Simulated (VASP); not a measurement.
# MoS2 in VASP: single point with HSE06

Aim: the single point of MoS2 with HSE06.

All numbers are computed with VASP 6.6.1; they aren't measurements. Logs are shortened: lines on timing, memory, paths and dates and some standing lists are left out, and cuts for length are marked.

## 1. The structure

The cell holds a slab with vacuum, 3 atoms: a = 3.234 Å, b = 3.234 Å, c = 25.920 Å, α = 90.00°, β = 90.00°, γ = 120.00°.

The cell was built by a generator and needn't be a form met in nature.

## 2. Single point, HSE06

File POSCAR:

```
MoS2
1.0
    3.2341236235      0.0000000000      0.0000000000
   -1.6170618117      2.8008332169      0.0000000000
    0.0000000000      0.0000000000     25.9200000000
S Mo
2 1
Direct
    0.6666666667      0.3333333333      0.2984396365
    0.6666666667      0.3333333333      0.4169642850
    0.3333333333      0.6666666667      0.3577309204
```

File INCAR.step1:

```
SYSTEM = MoS2
PREC = Accurate
ENCUT = 520
EDIFF = 1E-5
ISMEAR = 0
SIGMA = 0.04
LREAL = .False.
LASPH = .True.
NELM = 100
ALGO = Normal
ISIF = 2
LWAVE = .True.
LCHARG = .False.
LDIPOL = .True.
IDIPOL = 3
DIPOL = 0.5 0.5 0.358
NBANDS = 20
GGA = PE
```

File INCAR.step2:

```
SYSTEM = MoS2
PREC = Accurate
ENCUT = 520
EDIFF = 1E-6
ISMEAR = 0
SIGMA = 0.04
LREAL = .False.
LASPH = .True.
NELM = 100
ALGO = Normal
ISIF = 2
LWAVE = .False.
LCHARG = .False.
LDIPOL = .True.
IDIPOL = 3
DIPOL = 0.5 0.5 0.358
GGA = PE
LHFCALC = .True.
HFSCREEN = 0.2079
PRECFOCK = Normal
NBANDS = 20
ISTART = 1
```

File KPOINTS:

```
regular mesh
0
Gamma
  6 6 1
  0 0 0
```

Potentials or basis: VASP PAW PBE potentials, release 64 (S, Mo_sv).

On the command line:

```bash
cat potpaw_PBE.64/S/POTCAR potpaw_PBE.64/Mo_sv/POTCAR > POTCAR
cp INCAR.step1 INCAR
mpirun -np 1 vasp_std > vasp.out
cp INCAR.step2 INCAR
mpirun -np 1 vasp_std > vasp.out
```

OUTCAR:

```text
SYSTEM = MoS2
   PREC = Accurate
   ENCUT = 520
   EDIFF = 1E-6
   ISMEAR = 0
   LREAL = .False.
   LASPH = .True.
   NELM = 100
   ISIF = 2
   GGA = PE
   LHFCALC = .True.
   HFSCREEN = 0.2079
   PRECFOCK = Normal
   ISTART = 1

 ion  position               nearest neighbor table
   1  0.667  0.333  0.298-   3 2.42   3 2.42   3 2.42
   2  0.667  0.333  0.417-   3 2.42   3 2.42   3 2.42
   3  0.333  0.667  0.358-   2 2.42   2 2.42   2 2.42   1 2.42   1 2.42   1 2.42

  LATTYP: Found a hexagonal cell.
 ALAT       =     3.2341236235
 C/A-ratio  =     8.0145359354

  Lattice vectors:

 A1 = (   3.2341236235,   0.0000000000,   0.0000000000)
 A2 = (  -1.6170618117,   2.8008332169,   0.0000000000)
 A3 = (   0.0000000000,   0.0000000000,  25.9200000000)

Analysis of symmetry for initial positions (statically):
=====================================================================
 Subroutine PRICEL returns:
 Original cell was already a primitive cell.

 Routine SETGRP: Setting up the symmetry group for a
 hexagonal supercell.

 Subroutine GETGRP returns: Found  6 space group operations
 (whereof  6 operations were pure point group operations)
 out of a pool of 24 trial point group operations.

The static configuration has the point symmetry C_3v.

Analysis of symmetry for dynamics (positions and initial velocities):
=====================================================================
 Subroutine PRICEL returns:
 Original cell was already a primitive cell.

 Routine SETGRP: Setting up the symmetry group for a
 hexagonal supercell.

 Subroutine GETGRP returns: Found  6 space group operations
 (whereof  6 operations were pure point group operations)
 out of a pool of 24 trial point group operations.

The dynamic configuration has the point symmetry C_3v.

 Subroutine INISYM returns: Found  6 space group operations
 (whereof  6 operations are pure point group operations),
 and found     1 'primitive' translations

----------------------------------------------------------------------------------------

                                     Primitive cell

  volume of cell :     234.7896

[... 79 lines left out ...]
   ISYM   =      3    0-nonsym 1-usesym 2-fastsym
   POTIM  = 0.5000    time-step for ionic-motion
   TEBEG  =    0.0;   TEEND  =   0.0 temperature during run
   PSTRESS=    0.0 pullay stress
   NELECT =      26.0000    total number of electrons
   NUPDOWN=      -1.0000    fix difference up-down
   EMIN   =  10.00;   EMAX   =-10.00  energy-range for DOS
   EFERMI =   0.00;   METHOD = LEGACY
   ISMEAR =     0;   SIGMA  =   0.04  broadening in eV -4-tet -1-fermi 0-gaus
   EFERMI_NEDOS =   21; number of points for ismear=-14 and -15
   IALGO  =     38    algorithm
   IMIX   =      1    mixing-type and parameters
     AMIX     =   0.40;   BMIX     =  1.00
     AMIX_MAG =   1.60;   BMIX_MAG =  1.00
  volume/ion in A,a.u.               =      78.26       528.15
  Fermi-wavevector in a.u.,A,eV,Ry     =   0.786152  1.485611  8.408869  0.618034
  Thomas-Fermi vector in A             =   1.890632
   LORBIT       =      0    0 simple, 1 ext, 2 COOP (PROOUT), +10 PAW based schemes
   GGA     = PE    functional components
   LHFCALC =     T    Hartree Fock is set to
   PRECFOCK=normal    Normal, Fast or Accurate (Low or Medium for compatibility)
   ENCUT4O =  -1.0   cutoff for four orbital integrals eV
   NKREDX  =     1    reduce k-point grid by
   NKREDY  =     1    reduce k-point grid by
   NKREDZ  =     1    reduce k-point grid by
   AEXX    =    0.2500 exact exchange contribution
   HFSCREEN=    0.2079 screening length (either q_TF or 0.3 A-1)
   HFSCREENC=   0.2079 screening length for correlation (either q_TF or 0.3 A-1)
   ENCUTFOCK=  -1.0 apply spherical cutoff to Coloumb kernel
   IVDW    =     0    specifies the selected vdW correction
   LEPSILON=     F    determine dielectric tensor
   LRPA    =     F    only Hartree local field effects (RPA)
 non-spin polarized calculation
 Gauss-broadening in eV      SIGMA  =   0.04
  energy-cutoff  :      520.00
  volume of cell :      234.79
 maximum number of plane-waves:      6426
  NGX = 20; NGY = 20; NGZ =160

 number of electron      26.0000002 magnetization

 dipolmoment           0.000000      0.000000      0.000058 electrons x Angstroem

 Free energy of the ion-electron system (eV)
  ---------------------------------------------------
  ext. energy  EPLUGINS =         0.00000000
  ---------------------------------------------------
  free energy    TOTEN  =       -26.10769196 eV

  energy without entropy =      -26.10769196  energy(sigma->0) =      -26.10769196

 E-fermi :  -2.9940     XC(G=0):  -2.3854

 val. band max:       -3.3089988179   @ k =   0.0000   0.0000   0.0000
 cond. band min:      -1.5950291514   @ k =   0.3333   0.3333   0.0000
 fundamental gap:      1.7139696664
 Fermi energy:        -2.9940252062

 k-point     1 :       0.0000    0.0000    0.0000
  band No.  band energies     occupation
      1     -68.4178      2.00000
      2     -41.1043      2.00000
      3     -40.9253      2.00000
      4     -40.9253      2.00000
      5     -19.0487      2.00000
      6     -17.5426      2.00000
[... 150 lines left out ...]
     19       5.1471      0.00000
     20       6.9914      0.00000

------------------------ aborting loop because EDIFF is reached ----------------------------------------

 vacuum level on the upper side and lower side of the slab       (xc-potential included)         0.000        -0.001

  FORCE on cell =-STRESS in cart. coord.  units (eV):
  Direction    XX          YY          ZZ          XY          YZ          ZX
  --------------------------------------------------------------------------------------
  -------------------------------------------------------------------------------------
  Total       -2.8911340     -2.8911340     -1.0071212     -0.0000000      0.0000000      0.0000000
  in kB      -19.7287670    -19.7287670     -6.8724798     -0.0000000      0.0000000      0.0000000
  external PRESSURE =     -15.4433379 kB  Pullay stress =       0.0000000 kB

 VOLUME and BASIS-vectors are now :
 -----------------------------------------------------------------------------
  energy-cutoff  :      520.00
  volume of cell :      234.79
      direct lattice vectors                 reciprocal lattice vectors
     3.234123623  0.000000000  0.000000000     0.309202775  0.178518306  0.000000000
    -1.617061812  2.800833217  0.000000000     0.000000000  0.357036611  0.000000000
     0.000000000  0.000000000 25.920000000     0.000000000  0.000000000  0.038580247

 POSITION                                       TOTAL-FORCE (eV/Angst)
 -----------------------------------------------------------------------------------
      1.61706      0.93361      7.73556        -0.000000     -0.000000      0.327243
      1.61706      0.93361     10.80771         0.000000      0.000000     -0.303667
     -0.00000      1.86722      9.27239         0.000000     -0.000000     -0.023575
 -----------------------------------------------------------------------------------
    total drift:                               -0.000000      0.000000     -0.000089

  FREE ENERGIE OF THE ION-ELECTRON SYSTEM (eV)
  ---------------------------------------------------
  free  energy   TOTEN  =       -26.1076919617 eV

  energy  without entropy=      -26.1076919617  energy(sigma->0) =      -26.10769196

 vacuum level on the upper side and lower side of the slab         2.928         2.927
```

OSZICAR.step1:

```text
N       E                     dE             d eps       ncg     rms          rms(c)
DAV:   1     0.142186874380E+03    0.14219E+03   -0.13051E+04   384   0.992E+02
DAV:   2    -0.118794989156E+02   -0.15407E+03   -0.15119E+03   416   0.211E+02
DAV:   3    -0.232607092732E+02   -0.11381E+02   -0.11311E+02   364   0.519E+01
[... 13 lines left out ...]
DAV:  17    -0.218281602293E+02   -0.31460E-04   -0.67071E-07   236   0.367E-03    0.197E-03
DAV:  18    -0.218281961934E+02   -0.35964E-04   -0.18524E-06   264   0.507E-03    0.126E-03
DAV:  19    -0.218282087193E+02   -0.12526E-04   -0.26275E-07   212   0.169E-03    0.149E-03
DAV:  20    -0.218282213402E+02   -0.12621E-04   -0.44085E-07   208   0.189E-03    0.383E-04
DAV:  21    -0.218282248012E+02   -0.34610E-05   -0.11259E-07   204   0.894E-04
   1 F= -.21828225E+02 E0= -.21828225E+02  d E =-.539793E-30
```

Wall time 23 min (1 thread of AMD EPYC 9R45 (Zen 5), shared host); peak memory 0.45 GiB.

Results:

| Quantity | Value |
| --- | --- |
| Free energy | -26.1077 eV |
| Largest force | 0.327 eV/Å |
| Band gap on the k mesh | 1.71 eV, indirect (least direct gap 1.91 eV) |

Forces in eV/Å, atoms in the order of the input:
```
S    0.000  0.000  0.327
S    0.000  0.000 -0.304
Mo   0.000  0.000 -0.024
```

Caveat: the PAW data sets were made with another functional, which shifts forces and pressure a little.
